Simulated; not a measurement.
The cell below belongs to a search over invented structures; it isn't taken from experiment.

Input and command of a plane-wave DFT calculation:

```yaml
crystal:
  lattice:
    - [3.1559328643, 0.0, 0.0]
    - [0.0, 4.4995084887, 0.0]
    - [0.0, 0.0, 6.2580233473]
  atoms:
    - { symbol: Sc, position: [0.0, 0.0, 0.0] }
    - { symbol: Sc, position: [0.5, 0.5, 0.2545483918] }
    - { symbol: Sc, position: [0.5, 0.5, 0.7454516082] }
    - { symbol: Ga, position: [0.0, 0.0, 0.5] }
    - { symbol: "N", position: [0.0, 0.5, 0.0] }
    - { symbol: "N", position: [0.5, 0.0, 0.2558623941] }
    - { symbol: "N", position: [0.0, 0.5, 0.5] }
    - { symbol: "N", position: [0.5, 0.0, 0.7441376059] }
basis:
  ecutwfc: 420
kpoints:
  mp_grid: { grid: [12, 8, 6] }
hamiltonian:
  xc: pbe
scf:
  occupations: { method: gaussian, width: 0.02 }
output:
  forces: true
  stress: true
  eigenvalues: true
  write_density: true
  write_potential: true
  elf: true
  volumetric_format: npy
relax:
  adjacent_minimum: "off"
  f_tol: 0.01
  max_steps: 80
  cell: { stress_tol: 0.05 }
```

```bash
dft run input.yaml --threads 1 --pin off --max-ram 2560MiB --backend cpu --events-out ev --progress --plain --runs-dir out
```

Processor: Intel(R) Xeon(R) 6975P-C (Granite Rapids), 1 thread, on a host shared with other jobs.

Problem. Estimate time, memory and problem size.

Solution. About 70 s, peak memory 0.69 GiB. It solves 41 bands at 140 k points (after reduction by symmetry) with about 1733 plane waves (on the last cell), in 23 SCF iterations over 4 ionic steps.
